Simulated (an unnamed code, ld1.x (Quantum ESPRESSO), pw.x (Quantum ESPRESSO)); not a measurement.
**What a changed setting does to a pw.x run (sc V)**

Potential: ultrasoft, ld1.x (Quantum ESPRESSO) 7.5, PBE; core [Ne], reference 3s2 3p6 3d3 4s2 4p0; waves: 3s (bound): rcut 1.25, rcutus 1.40 bohr; 4s (bound): rcut 1.25, rcutus 1.40 bohr; 3p (bound): rcut 1.40, rcutus 1.80 bohr; 4p (bound, empty): rcut 1.40, rcutus 1.80 bohr; 3d (bound): rcut 1.20, rcutus 1.60 bohr; 3d channel at 3.85 Ry: rcut 1.20, rcutus 1.60 bohr; local part: all-electron potential smoothed inside 1.80 bohr (lloc = -1); core correction: a·sin(br)/r model core inside 1.40 bohr; augmentation: PSQ, inside the norm-conserving radii.

The reference run (k-mesh 13³, cutoffs 85/680 Ry, Fermi–Dirac 0.01 Ry, mixing_beta 0.4, conv_thr 1e-9, no spin) gives 2.91 GPa at 14.583 Å³/atom, where all-electron LAPW gives 1.01 GPa. This run, with its own iteration cap, changes input_dft to sla+noc, a wrong or extreme entry chosen on purpose.

```
&control
  calculation='scf', prefix='x', pseudo_dir='./', outdir='./tmp', tstress=.true., disk_io='none'
/
&system
  ibrav=0, nat=1, ntyp=1, ecutwfc=85, ecutrho=680, nbnd=14,
  occupations='smearing', smearing='fd', degauss=0.01, input_dft='sla+noc'
/
&electrons
  conv_thr=1e-09, mixing_beta=0.4, electron_maxstep=70
/
ATOMIC_SPECIES
V 1.0 V.UPF
CELL_PARAMETERS angstrom
  2.44314340 0.00000000 0.00000000
  0.00000000 2.44314340 0.00000000
  0.00000000 0.00000000 2.44314340
ATOMIC_POSITIONS crystal
V 0.0000 0.0000 0.0000
K_POINTS automatic
13 13 13 0 0 0
```

```bash
pw.x < V.scf.in > V.scf.out
```

**Question.** How does the run end?

**Answer.** It converges in 10 iterations; the free energy moves by +25.94 eV/atom and the pressure by +2.27 GPa. The functional is no longer that of the file, so the result is not meaningful.

```
Exchange-correlation= SLA+NOC
     Message from routine setup:
     using ibrav=0 with symmetry is DISCOURAGED, use correct ibrav instead
     lattice parameter (alat)  =       4.6169  a.u.
     unit-cell volume          =      98.4110 (a.u.)^3
     number of electrons       =        13.00
     number of Kohn-Sham states=           14
     kinetic-energy cutoff     =      85.0000  Ry
     charge density cutoff     =     680.0000  Ry
     scf convergence threshold =      1.0E-09
     Exchange-correlation= SLA+NOC
     number of k points=    84  Fermi-Dirac smearing, width (Ry)=  0.0100
     iteration #  1     ecut=    85.00 Ry     beta= 0.40
     total energy              =    -141.69204439 Ry
     estimated scf accuracy    <       0.13104806 Ry
     iteration #  2     ecut=    85.00 Ry     beta= 0.40
     total energy              =    -141.71981524 Ry
     estimated scf accuracy    <       0.00922270 Ry
     iteration #  3     ecut=    85.00 Ry     beta= 0.40
     total energy              =    -141.72164417 Ry
     estimated scf accuracy    <       0.00189530 Ry
     [... 4 iterations left out ...]
     iteration #  8     ecut=    85.00 Ry     beta= 0.40
     total energy              =    -141.72194382 Ry
     estimated scf accuracy    <       0.00000016 Ry
     iteration #  9     ecut=    85.00 Ry     beta= 0.40
     total energy              =    -141.72194382 Ry
     estimated scf accuracy    <       0.00000006 Ry
     iteration # 10     ecut=    85.00 Ry     beta= 0.40
     the Fermi energy is    16.7950 ev
!    total energy              =    -141.72194383 Ry
     estimated scf accuracy    <          2.5E-11 Ry
     smearing contrib. (-TS)   =      -0.00562313 Ry
     The total energy is F=E-TS. E is the sum of the following terms:
     one-electron contribution =     -55.12311961 Ry
     hartree contribution      =      32.49187981 Ry
     xc contribution           =     -15.22617309 Ry
     ewald contribution        =    -103.85890782 Ry
     convergence has been achieved in  10 iterations
          total   stress  (Ry/bohr**3)                   (kbar)     P=       51.73
     Message from routine punch:
     Nothing written, as per user request (disk_io='none')
```

The run took about 26 s on one core of a shared host (Neoverse-V1, 32 threads, 247 GiB, load 15).
